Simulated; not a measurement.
An input:

```yaml
crystal:
  lattice:
    - [0.0, 1.9160595532, 1.9160595532]
    - [1.9160595532, 0.0, 1.9160595532]
    - [1.9160595532, 1.9160595532, 0.0]
  atoms:
    - { symbol: Rh, position: [0.0, 0.0, 0.0] }
hamiltonian:
  xc: pbe
  pseudopotentials:
    kind: paw
    paw:
      Rh: "pseudopotentials/Rh.paw"
basis:
  ecutwfc: 200
  fft_grid_basis: typed
kpoints:
  mp_grid: { grid: [14, 14, 14], shift: [0, 0, 0] }
magnetization:
  spin_polarized: false
scf:
  occupations: { method: fermi_dirac, width: 0.1 }
  lower_state_search: "off"
output:
  stress: true
```

Output

```
Warning: basis.ecutwfc = 200 eV is below the records' recommended 420 eV, and the density's cutoff is lower with it unless basis.ecutrho_ratio is high enough to keep the records' density cutoff: compare with a run at a higher cutoff
Engine: dft, x86_64-unknown-linux-gnu
Pseudopotentials: kind: paw
Pseudopotential: Rh, paw, valence charge 17, recommended cutoff 420 eV (normal) 
Functional definition: PBE
  parameter kappa = 0.804
  parameter beta = 0.06672455060314922
  exchange = pbe_x(kappa = kappa, mu = beta*pi^2/3)
  correlation = pbe_c(beta = beta)
Crystal: 1 atoms, lattice volume = 14.069 Å³
Basis set: ecut = 200 eV, 89 PW (Γ)
Bands: 13, of which v1, the nominal top of the filled ones, is band 9 counted from 1 (8 counted from 0)
Symmetry: 48 space group operations
Space group: Fm-3m (ITA 225), of the structure as read, at distance tolerance 2.4e-5 Å
k-points: 104 of 2744
Non-local potential: Rh, projectors of the file, l = 0: 3, l = 1: 2, l = 2: 2, l = 3: 1
PAW form: soft (Blöchl's): semilocal exchange-correlation on the pseudo side does not see the compensation charge
PAW one-centre angular grid: Rh, 590 points (default); XC on 64 Gauss nodes
Initial density: superposition of atomic densities (neutral atoms: chi_scale 0, normalization atom), corrected by the library's trained network
Initial wavefunctions: pseudopotential atomic-orbital guess
Functional: x = pbe(κ = 0.804, μ = 0.2195149727645171), c = pbe(β = 0.06672455060314922)
SCF iter   1: F=—  HF=-6392.990599 eV  |F-HF|=—  |Δ(HF+E_count)|=         —  Δρ=1.86e-1  dr2=2.46e0  ethr=1.77e-3  ⟨swp⟩=4.8  Hψ=6508  notcnv=0
SCF iter   2: F=—  HF=-6392.120312 eV  |F-HF|=—  |Δ(HF+E_count)|=   8.70e-1  Δρ=6.40e-2  dr2=3.03e-1  ethr=1.77e-3  ⟨swp⟩=2.0  Hψ=3536  notcnv=0
SCF iter   3: F=—  HF=-6392.056991 eV  |F-HF|=—  |Δ(HF+E_count)|=   6.33e-2  Δρ=3.19e-2  dr2=4.31e-2  ethr=1.77e-3  ⟨swp⟩=2.0  Hψ=1977  notcnv=0
SCF iter   4: F=—  HF=-6392.045623 eV  |F-HF|=—  |Δ(HF+E_count)|=   1.14e-2  Δρ=5.69e-3  dr2=1.39e-3  ethr=2.54e-4  ⟨swp⟩=1.0  Hψ=1368  notcnv=0
SCF iter   5: F=—  HF=-6392.045321 eV  |F-HF|=—  |Δ(HF+E_count)|=   3.02e-4  Δρ=5.40e-4  dr2=1.25e-5  ethr=8.17e-6  ⟨swp⟩=1.0  Hψ=1352  notcnv=0
SCF iter   6: F=—  HF=-6392.045318 eV  |F-HF|=—  |Δ(HF+E_count)|=   2.21e-6  Δρ=2.60e-5  dr2=3.79e-8  ethr=5.88e-10  ⟨swp⟩=3.0  Hψ=4884  notcnv=0
SCF iter   7: F=-6392.045318 eV  HF=-6392.045318 eV  |F-HF|=2.73e-12  |Δ(HF+E_count)|=   5.77e-9  Δρ=6.74e-7  dr2=2.20e-11  ethr=2.23e-10  ⟨swp⟩=2.0  Hψ=3862  notcnv=0
SCF 1 converged in 7 iterations: F = -6392.045318 eV  dr2 = 2.20e-11
SCF converged after 7 iterations
Free energy (F): -6392.045318 eV
Harris-Foulkes:  -6392.045318 eV  (|F-HF|=2.73e-12)
Internal energy: -6391.993731 eV  (E = F + TS)
E sigma→0 (E₀):  -6392.019525 eV
Entropy (-TS):   -0.051587 eV (-51.587 meV/atom)
Fermi energy:    21.591994 eV
--- Per-component energies (eV) ---
  E_band       = -106.876764
  E_kinetic    = 600.685384
  E_local      = -1554.258769  (includes V_loc(G=0)·N_el)
  E_nonlocal   = 314.583269
  E_hartree    = 535.657945
  E_xc         = -227.437304
  E_vxc        = -285.849532  (∫ρ·V_xc dr)
  E_paw        = -3571.754693  (= ΣΔE_a)
  E_vpaw       = -253.353508  (= ΣTr[D̂ρ^β])
  E_aug_tail   = 0.000588  (compensation charges beyond the density's cutoff)
  E_ewald      = -2489.470151
  E_smearing   = -0.051587  (= −TS)
  E_closure    = 0.000000  (closes the sum)
  Σ components = -6392.045318   (vs F -6392.045318, Δ=0.00e0)
--- Stress (GPa, compression-positive) ---
       -7.818680       0.000000       0.000000
        0.000000      -7.818680       0.000000
       -0.000000       0.000000      -7.818680
  P = ⅓ Tr σ = -7.8187 GPa (-78.187 kbar)
```

Command:

```sh
dft run input.yaml --threads 1 --pin off --max-ram 3584MiB --backend cpu --events-out ev --progress --plain --runs-dir out
```

On 1 thread of Intel(R) Xeon(R) Platinum 8259CL CPU @ 2.50GHz (Skylake/Cascade Lake) (shared host) this took about 1 s of wall time and 1 s of CPU time.
